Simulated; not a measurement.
Computed with DFT PBE, scalar-relativistic, plane waves, PAW. Settings: cutoff 420 eV, Γ-centred meshes spaced at most about 0.3 Å⁻¹, and about 0.25 Å⁻¹ or finer for metals (2π included), Gaussian smearing. No spin polarisation.

Each guess is relaxed in cell and atoms at zero pressure, on a coarse mesh first where it starts far from rest and then on a converged one. The steps can't lower the symmetry of the start, but it can rise. Energies are static (0 K, no zero-point motion).

Two unrelaxed guesses for InB5:

Guess 1.

```
CELL_PARAMETERS angstrom
3.05829 0.00000 0.00000
-1.52915 2.64856 0.00000
0.00000 0.00000 7.32124
ATOMIC_POSITIONS crystal
In 0.00000 0.00000 0.00000
B 0.33333 0.66667 0.28009
B 0.33333 0.66667 0.71991
B 0.66667 0.33333 0.71991
B 0.66667 0.33333 0.28009
B 0.00000 0.00000 0.50000
```

Guess 2.

```
CELL_PARAMETERS angstrom
0.00000 3.27270 3.27270
3.27270 0.00000 3.27270
3.27270 3.27270 0.00000
ATOMIC_POSITIONS crystal
In 0.00000 0.00000 0.00000
B 0.25000 0.25000 0.25000
B 0.12959 0.62347 0.62347
B 0.62347 0.62347 0.62347
B 0.62347 0.62347 0.12959
B 0.62347 0.12959 0.62347
```

**Question.** Which guess leads to the lower structure, and by how much?

**Answer.** Guess 1 ends lower, by 1.09 eV/atom. Guess 1: P6/mmm at 9.9 Å³/atom → P6/mmm at 10.0 Å³/atom; Guess 2: F-43m at 11.7 Å³/atom → F-43m at 10.0 Å³/atom. Counting B atoms around In (those within 1.25 times the shortest such distance or 1.15 times the sum of covalent radii; a plus sign parts nearer from farther groups; the shortest distance is added where it is long for a bond), the end of guess 1 has In 12+2 from 3.2 Å and the end of guess 2 has In 16. The end of guess 1 holds B–B nets (shortest 1.70 Å); the end of guess 2 holds B–B units of three or more atoms (shortest 1.79 Å). End of guess 1. Conventional cell: a = 2.946 Å, c = 7.978 Å. Around In lie 6 In at 2.95 Å and 12 B at 3.19 Å; around B on a site of symmetry 3m lie 3 B at 1.70 Å, 3 B at 2.13 Å, 1 B at 2.57 Å, 6 B at 2.95 Å, 3 B at 3.08 Å and 3 In at 3.19 Å; B on a site of symmetry 6/mmm is surrounded by 12 B at 2.13 Å. End of guess 2. Conventional cell: a = 6.218 Å. Around In lie 16 B at 2.63–2.69 Å; around B on a site of symmetry -43m lie 12 B at 2.55 Å and 4 In at 2.69 Å; B on a site of symmetry 3m is surrounded by 3 B at 1.79 Å, 6 B at 2.55–2.61 Å and 3 In at 2.63 Å.

Ends held by symmetry can be saddle points. Even the lowest of the cells shown lies +0.73 eV/atom against the elements. Weakly bound directions are ill-defined at this level, which has no dispersion term (P6/mmm), and this can change margins and order among such cells. Some candidate types were left out of the draw beforehand, so a known form may be missing.
